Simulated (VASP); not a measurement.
Set up this calculation in VASP 6.6.1, as the native input.

```yaml
Task: relaxation of cell and atoms
Functional: PBE
Potentials_or_basis: VASP PAW PBE potentials, release 64 (As, Ga_d, Sb)
Cutoff: 600 eV
k_mesh: 6 × 6 × 4
Occupations: fermi-dirac, width 0.02 eV
Spin: no spin polarisation
Dipole_correction: no
Further_INCAR_settings: ALGO = Normal; EDIFF = 1e-06; IBRION = 2; EDIFFG = -0.005; NSW = 80; ISIF = 3
```

The structure of Ga2SbAs lies in POSCAR:

```
Ga2SbAs
1.0
    4.0539871740      0.0000000000      0.0000000000
    0.0000000000      4.0539871740      0.0000000000
    0.0000000000      0.0000000000      5.7332036431
As Ga Sb
1 2 1
Direct
    0.0000000000      0.0000000000      0.0000000000
    0.0000000000      0.5000000000      0.7500000000
    0.5000000000      0.0000000000      0.2500000000
    0.5000000000      0.5000000000      0.5000000000
```

The cell was built by a generator and needn't be a form met in nature.

These files were run (other wordings do the same):

INCAR

```
SYSTEM = Ga2SbAs
PREC = Accurate ; ENCUT = 600
EDIFF = 1E-6 ; ISMEAR = -1
SIGMA = 0.02 ; LREAL = .FALSE.
LASPH = .TRUE. ; NELM = 100
ALGO = Normal ; ISIF = 3
LWAVE = .FALSE. ; LCHARG = .FALSE.
GGA = PE ; IBRION = 2
NSW = 80 ; EDIFFG = -0.005
```

KPOINTS

```
regular mesh
0
G
  6 6 4
  0 0 0
```

Potentials or basis: VASP PAW PBE potentials, release 64 (As, Ga_d, Sb).

Launch:

```sh
$ cat potpaw_PBE.64/As/POTCAR potpaw_PBE.64/Ga_d/POTCAR potpaw_PBE.64/Sb/POTCAR > POTCAR
$ mpirun -np 1 vasp_std > vasp.out
```

It gave:

The relaxed volume is 26.90 Å³/atom and the relaxed cell is a = 4.241 Å, b = 4.241 Å, c = 5.980 Å, α = 90.00°, β = 90.00°, γ = 90.00°. The space group after relaxing (to 0.05 Å) is P-4m2 (No. 115), the energy gained by relaxing is 124.0 meV/atom and the ionic steps are 7. The pressure after relaxing is 0.0 GPa. The largest force after relaxing is 0.003 eV/Å. The band gap on the k mesh is none (metal or under the smearing width).

Run time: 5.3 min on 1 thread of Intel(R) Xeon(R) Platinum 8488C (Sapphire Rapids), on a shared host, peak memory 0.28 GiB.
